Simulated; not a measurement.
Level of theory: DFT PBE, scalar-relativistic, plane waves, PAW. Settings: cutoff 420 eV, Γ-centred meshes spaced at most about 0.3 Å⁻¹, and about 0.25 Å⁻¹ or finer for metals (2π included), Gaussian smearing. No spin polarisation.

All energies are static (0 K, no zero-point motion).

Compare these two cells of Ga5BSb6, each relaxed at this level.

1.

```
Ga B Sb
1.0
     4.26978    0.00000    0.00000
    -2.13489    3.69774    0.00000
     0.00000    0.00000   21.22986
Ga B Sb
5 1 6
Direct
  0.00000 0.00000 0.17200
  0.00000 0.00000 0.82868
  0.66667 0.33333 0.00035
  0.66667 0.33333 0.34356
  0.66667 0.33333 0.65723
  0.00000 0.00000 0.50225
  0.00000 0.00000 0.29836
  0.00000 0.00000 0.61158
  0.00000 0.00000 0.95517
  0.66667 0.33333 0.12677
  0.66667 0.33333 0.47038
  0.66667 0.33333 0.78349
```

2.

```
Ga B Sb
1.0
     4.26531    0.00000    0.00000
     0.00000    4.26531    0.00000
     0.00000    0.00000   18.34899
Ga B Sb
5 1 6
Cartesian
  0.0000 0.0000 15.5356
  0.0000 0.0000 2.8134
  2.1327 2.1327 5.9909
  0.0000 0.0000 9.1745
  2.1327 2.1327 12.3581
  2.1327 2.1327 0.0000
  2.1327 0.0000 1.2164
  0.0000 2.1327 4.3984
  2.1327 0.0000 7.5824
  0.0000 2.1327 10.7666
  2.1327 0.0000 13.9506
  0.0000 2.1327 17.1326
```

**Question.** Which would you expect to be lower, and how large is the difference?

**Answer.** Cell 2 is lower, by 24 meV/atom. Cell 1 has Ga and B ordered on wurtzite sites, space group P3m1 (No. 156), 27.9 Å³/atom and no gap on its mesh; cell 2 has Ga and B ordered on zinc blende sites, space group P-4m2 (No. 115), 27.8 Å³/atom and no gap. Counting Sb atoms around B and Ga (those within 1.25 times the shortest such distance or 1.15 times the sum of covalent radii, 1.27 where that leaves under three; a plus sign parts nearer from farther groups), cell 1 has Ga 4, B 1+3 and cell 2 has Ga 4, B 4. In cell 1, Ga on its first site is surrounded by 4 Sb at 2.65–2.68 Å; B is surrounded by 1 Sb at 2.32 Å and 3 Sb at 2.56 Å; around Sb on its first site lie 4 Ga at 2.65–2.68 Å; 9 more sites not described. In cell 2, around Ga on a site of symmetry 2mm lie 4 Sb at 2.66 Å; B is surrounded by 4 Sb at 2.46 Å; around Sb on its first site lie 2 B at 2.46 Å and 2 Ga at 2.66 Å; 4 more sites not described. Both come from invented guesses.

For metals, differences of a few meV/atom aren't resolved. Spin–orbit coupling, which can matter for Sb, is left out. Cells relaxed within their symmetry can be saddle points.
